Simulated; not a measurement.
## Settings compared: BaNbS₃

Input:

```yaml
crystal:
  lattice:
    - [6.931455, 0.0, 0.0]
    - [-3.465727, 6.002816, 0.0]
    - [0.0, 0.0, 5.815699]
  atoms:
    - { symbol: Ba, position: [0.3333, 0.6667, 0.75] }
    - { symbol: Ba, position: [0.6666, 0.3333, 0.25] }
    - { symbol: S, position: [0.1686, 0.3372, 0.25] }
    - { symbol: S, position: [0.8314, 0.1686, 0.75] }
    - { symbol: S, position: [0.6628, 0.8314, 0.25] }
    - { symbol: S, position: [0.8314, 0.6628, 0.75] }
    - { symbol: S, position: [0.1686, 0.8314, 0.25] }
    - { symbol: S, position: [0.3372, 0.1686, 0.75] }
    - { symbol: Nb, position: [0.0, 0.0, 0.0] }
    - { symbol: Nb, position: [0.0, 0.0, 0.5] }
  symmetry: { tolerance: 0.0003 }
kpoints:
  mp_grid: { grid: [3, 3, 3], shift: [0, 0, 0] }
magnetization:
  spin_polarized: false
scf:
  occupations: { method: fermi_dirac }
hamiltonian:
  pseudopotentials: { kind: paw }
  xc: pbe
basis:
  ecutwfc: 420
output:
  forces: true
  stress: true
  eigenvalues: true
  write_density: true
  write_potential: true
  elf: true
  volumetric_format: npy
```

Run with:

```bash
dft run input.yaml --threads 1 --pin off --max-ram 2560MiB --backend cpu --events-out ev --progress --plain --runs-dir out
```

Origin of the cell: a known structure type with other elements, at an estimated volume, so it need not be a known compound.

The smearing width isn't typed, so it takes its default of 0.1 eV.

Output of this run (shortened):

```
Warning: the atoms were moved onto the symmetric positions of the space group found under crystal.symmetry.tolerance 3.0e-4 (fractional; no operation is sought that the atoms, as they stand i […]
Pseudopotentials: kind: paw
Pseudopotential: Ba, paw, valence charge 10, recommended cutoff 420 eV (normal), Ba.paw
Pseudopotential: S, paw, valence charge 6, recommended cutoff 420 eV (normal), S.paw
Pseudopotential: Nb, paw, valence charge 13, recommended cutoff 420 eV (normal), Nb.paw
Functional definition: PBE
  exchange = pbe_x(kappa = kappa, mu = beta*pi^2/3)
  correlation = pbe_c(beta = beta)
Crystal: 10 atoms, lattice volume = 241.981 Å³
Basis set: ecut = 420 eV, 4729 PW (Γ), exchange–correlation on 96×96×80 points (8 copies of the dense FFT grid, shifted against one another)
Bands: 51, of which v1, the nominal top of the filled ones, is band 41 counted from 1 (40 counted from 0)
Symmetry: 24 space group operations
[… 8 lines left out …]
Initial density: superposition of atomic densities (neutral atoms: chi_scale 0, normalization atom), corrected by the library's trained network
Functional: x = pbe(κ = 0.804, μ = 0.219515), c = pbe(β = 0.066725)
SCF iter   1: F=—  HF=-26431.053944 eV  Δρ=2.36e-3  dr2=3.37e-2
SCF iter   2: F=—  HF=-26431.052626 eV  Δρ=1.33e-3  dr2=1.33e-2
SCF iter   3: F=—  HF=-26431.051765 eV  Δρ=4.27e-4  dr2=1.14e-3
SCF iter   4: F=—  HF=-26431.051585 eV  Δρ=1.37e-4  dr2=5.51e-5
SCF iter   5: F=—  HF=-26431.051649 eV  Δρ=2.29e-5  dr2=1.80e-6
SCF iter   6: F=-26431.051650 eV  HF=-26431.051650 eV  Δρ=4.34e-6  dr2=6.18e-8
SCF 1 converged in 6 iterations: F = -26431.051650 eV  dr2 = 6.18e-8
SCF converged after 6 iterations
Free energy (F): -26431.051650 eV
Harris-Foulkes:  -26431.051650 eV  (|F-HF|=2.91e-8)
Internal energy: -26430.950993 eV  (E = F + TS)
E sigma→0 (E₀):  -26431.001322 eV
Entropy (-TS):   -0.100657 eV (-10.066 meV/atom)
Fermi energy:    9.196949 eV
--- Per-component energies (eV) ---
  E_band       = -412.210044
  E_kinetic    = 1765.505589
  E_local      = -4179.217500  (includes V_loc(G=0)·N_el)
  E_nonlocal   = 518.933182
  E_hartree    = 1510.949326
  E_xc         = -1272.962709
  E_vxc        = -1225.613595  (∫ρ·V_xc dr)
  E_paw        = -20198.298372  (= ΣΔE_a)
  E_vpaw       = -313.709136  (= ΣTr[D̂ρ^β])
  E_aug_tail   = 0.000019  (compensation charges beyond the density's cutoff)
  E_ewald      = -4575.860528
  E_smearing   = -0.100657  (= −TS)
  Σ components = -26431.051650   (vs F -26431.051650, Δ=0.00e0)
--- Forces (eV/Å), atoms counted from 1 ---
  atom   1  Ba    -0.000000     0.000000     0.000000
  atom   2  Ba     0.000000    -0.000000     0.000000
  atom   3  S      0.000000     0.230975     0.000000
[… 2 lines left out …]
  atom   6  S     -0.000000    -0.230975     0.000000
  atom   7  S      0.200030    -0.115488     0.000000
  atom   8  S      0.200030     0.115488     0.000000
  atom   9  Nb     0.000000    -0.000000     0.000000
  atom  10  Nb     0.000000    -0.000000     0.000000
  max |Σ_I F_I| component: 8.33e-17 eV/Å
--- Stress (GPa, compression-positive) ---
        0.246268      -0.000000       0.000000
       -0.000000       0.246268       0.000000
        0.000000       0.000000      -1.466076
  P = ⅓ Tr σ = -0.3245 GPa (-3.245 kbar)
```

The same input was run again with these changes:

1. `basis.ecutrho_ratio` default → 4
2. `magnetization` { spin_polarized: false } → { spin_polarized: true } (starts: small); typed moments: Ba1 0.2, Ba2 0.2, S3 0.2, S4 0.2, S5 0.2, S6 0.2, S7 0.2, S8 0.2, Nb9 0.2, Nb10 0.2
3. `scf.eigensolver.kind` default → davidson
4. `crystal.lattice` scaled; `scf.max_iter` default → 60

| run | end | SCF iterations | P (GPa) | max force component (eV/Å) | moment (μB) | ΔE(σ→0) (meV/atom) |
| --- | --- | --- | --- | --- | --- | --- |
| base | converged | 6 | -0.32 | 0.231 | – | 0 |
| 1 | converged | 6 | -0.32 | 0.231 | – | 0.00 |
| 2 | converged | 11 | -0.32 | 0.231 | 0.00 | 0.00 |
| 3 | converged | 7 | -0.32 | 0.231 | – | 0.00 |
| 4 | converged | 10 | 5240.32 | 169.145 | – | – |

Energies are compared only where functional, datasets, charge and starting cell are the same.

Not properties of the system: run 4 (a lattice far too small).

Caveats of the base run: no moments, though an odd count or open d shells may carry them; the k mesh is coarse if the cell is a metal.

Run 2: a starting moment was lost.

The base run took 6.6 s on 1 thread of Arm Neoverse V2, with other jobs on the host, peak memory 0.47 GiB, from the program's own first density.
